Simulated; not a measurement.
# YCu: the effect of functional

The system is YCu.

```
Y Cu
1.0
     0.00000    2.87800    2.87800
     2.87800    0.00000    2.87800
     2.87800    2.87800    0.00000
Y Cu
1 1
Cartesian
  2.8780 2.8780 2.8780
  0.0000 0.0000 0.0000
```

The cell was built by a generator and needn't be a form met in nature.

Alike in all runs:

- Program: an electronic-structure code
- Task: band structure
- Potentials or basis: built-in PAW
- k mesh: 8 × 8 × 8
- Occupations: fermi-dirac, width 0.05 eV
- Spin: no spin polarisation

Problem. One run gave: pressure -5.2 GPa. Which functional did it use?
A. revPBE
B. LDA
C. PBEsol
D. r2SCAN
E. BLYP

Solution. B.

```csv
functional,cutoff,pressure (GPa)
LDA,420 eV (not typed: the program's choice for these potentials),-5.2
PBEsol,420 eV (not typed: the program's choice for these potentials),-2.9
RPBE,420 eV (not typed: the program's choice for these potentials),2.1
revPBE,420 eV (not typed: the program's choice for these potentials),1.5
BLYP,420 eV (not typed: the program's choice for these potentials),2.4
r2SCAN,500 eV (not typed: the program's choice for these potentials),-0.8
```

Caveats: the PAW data sets come from PBE, with cores solved anew for the run's functional, which leaves a small shift of forces and pressure.

Runs at the PBE level aren't shown here.

Wall times with 2 atoms in the input: PBEsol band structure, 1.8 s; RPBE band structure, 1.9 s; BLYP band structure, 1.9 s; LDA band structure, 2.5 s; revPBE band structure, 2.5 s; r2SCAN band structure, 4.3 s. They ran on 2 threads of Arm Neoverse V2. The times give a sense of scale, and aren't a controlled comparison. The hosts were shared, so the times are rough. The program was a development build.
